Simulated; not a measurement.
SiC with Fe replacing C: ⁵⁷Fe Mössbauer parameters

Cell: a supercell of SiC (wurtzite type, P6_3mc) built from an entry of the Crystallography Open Database (COD), with the ions relaxed around the defect (PBE).

```xyz
32
Lattice="6.1520 0.0000 0.0000 -3.0760 5.3278 0.0000 0.0000 0.0000 10.0960" Properties=species:S:1:pos:R:3 pbc="T T T"
Si   -0.1838    1.6661   -0.2023
Si    0.0309    1.7952    5.0629
Si   -1.5858    4.4114    0.0555
Si   -1.5567    4.4302    5.1524
Si    2.9825    1.7366    0.0466
Si    3.1264    1.7773    5.0723
Si    1.4563    4.3794    0.0467
Si    1.5639    4.4849    5.0732
Si    1.6637    0.7674    2.7216
Si    1.5175    0.8683    7.5861
Si   -0.0440    3.7307    2.7250
Si   -0.0277    3.5440    7.5873
Si    4.8998    1.0556    2.4125
Si    4.5612    0.8585    7.5564
Si    3.0376    3.5309    2.5543
Si    3.0411    3.5322    7.6301
Fe    0.5846    2.1207    1.6439
C    -0.0255    1.7617    6.9678
C    -1.5786    4.4194    1.9496
C    -1.5873    4.4115    7.0056
C     3.1114    1.7569    1.9302
C     3.0520    1.7765    6.9567
C     1.5379    4.4815    1.9301
C     1.5261    4.4197    6.9573
C     1.5927    0.8574    4.5629
C     1.4717    0.8332    9.4618
C     0.0003    3.6170    4.5645
C    -0.0805    3.5184    9.4639
C     4.6722    0.9232    4.4097
C     4.4476    0.7922    9.4009
C     3.0752    3.5525    4.4494
C     3.0184    3.5194    9.5127
```

Atoms are numbered from 1 in the order listed; like atoms form one site, named after its first atom.

Level of theory: DFT, r2SCAN, plane waves and PAW, scalar-relativistic, collinear spin, 500 eV cutoff, Γ-centred 4×4×2 k-points, Fermi–Dirac smearing 0.01 eV, cell charge -1. Start moments as typed (μB): 5 on each Fe, none on the rest. The program fits them to the shells of the files, so those used differ somewhat.

Isomer shifts (against α-Fe) follow from the electron density at the nucleus, δ = α(ρ − ρ₀), with α = -0.330 mm s⁻¹ a₀³ and ρ₀ = 14889.24 a₀⁻³ from a line fitted to 9 measured compounds at this level of theory (rms miss 0.08 mm/s). ΔE_Q = ½eQV_zz(1 + η²/3)^½ with Q = 0.160 b for the 14.4 keV state. B_c is the Fermi-contact field along the atom's own moment; orbital and dipolar fields are not included.

Problem. Give the isomer shift and quadrupole splitting and contact field of each Fe site.

Solution. 

```json
{"site": "Fe", "atoms": "17", "first shell": "3 Si at 2.04–2.05 Å; also 4 Si at 2.26–2.97 Å, 6 C at 2.56–3.18 Å", "ρ − ρ₀ (a₀⁻³)": "0.42", "δ (mm/s)": "-0.14", "ΔE_Q (mm/s)": "1.49", "η": "0.66", "|m| (μB)": "0.54", "B_c (T)": "3.9"}
```



The defect repeats with the cell of 32 atoms, so it feels its images: sites between two images don't show the values beside a lone defect, and zeros or small values of η there can come from the images' arrangement. A uniform background compensates the cell's charge. The defect cell has no gap above 0.1 eV on its mesh, so the values can hang on the smearing and the k-mesh. The program didn't check the stability of this electronic state in full, so a lower one may lie near. With these PAW files V_zz is typically within 2 to 3 % of all-electron values, but misses above 10 % occur on Fe. The run lost most of its start moments on Fe; a state with other moments may lie lower. Semilocal functionals underestimate the core's spin polarisation, so contact fields of ionic iron come out too small in magnitude. On Fe B_c is a small difference of large parts, and can be wrong severalfold and even in sign.

The run took 4.3 min of wall time (17 min of CPU time) and 2.5 GiB at its peak, on 4 threads of Arm Neoverse V1 (aarch64; 8 cores open to the job, memory cap 8.0 GiB, no GPU), a shared host with a load of 0.7 a core.
